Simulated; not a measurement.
**Kick test of a cell of ZrBN**

The structure comes from a generated guess, relaxed at this level; another structure or a mixture of phases may lie lower.

The calculation used an electronic-structure code, DFT PBE, scalar-relativistic, plane waves, PAW. Plane waves to 420 eV, a k mesh through Γ of 18×18×10 on the computed 3-atom cell and Gaussian smearing (0.10 eV); no spin polarisation.

The cell below (3 atoms, space group Cmm2 (No. 35)) is relaxed within its symmetry.

```
CELL_PARAMETERS angstrom
1.36492 -3.13421 0.00000
1.36492 3.13421 0.00000
0.00000 0.00000 4.63701
ATOMIC_POSITIONS crystal
Zr 0.00000 0.00000 0.56292
B 0.50000 0.50000 0.97028
N 0.00000 0.00000 0.08485
```

For the test a repeat of it with 6 atoms (edges 2.73, 3.42, 9.27 Å) was strained at random (σ = 1.5 % a component), the atoms were moved at random (σ = 0.05 Å), and all was relaxed again on a coarse 8×8×4 mesh (in the run’s order of axes) with 0.20 eV smearing, with no symmetry imposed.

Problem. What happens?

Solution. It returns, within 1 meV/atom of the unmoved cell on that mesh and with the same symmetry when read at 0.1 Å (Cm at 0.01 Å, so small strains and shifts remain). No instability shows in this cell; modes of other wave vectors, which need another repeat, aren't tested.

Wall times, where recorded: PBE single point (6 atoms), 9.9 s; PBE cell relaxation (2 runs, 3 to 6 atoms), 2.8 to 5.1 min each. They ran on one thread of Intel Xeon at 2.7 GHz. This isn't a like-for-like benchmark. The hosts were shared with other jobs. The program was a development build.
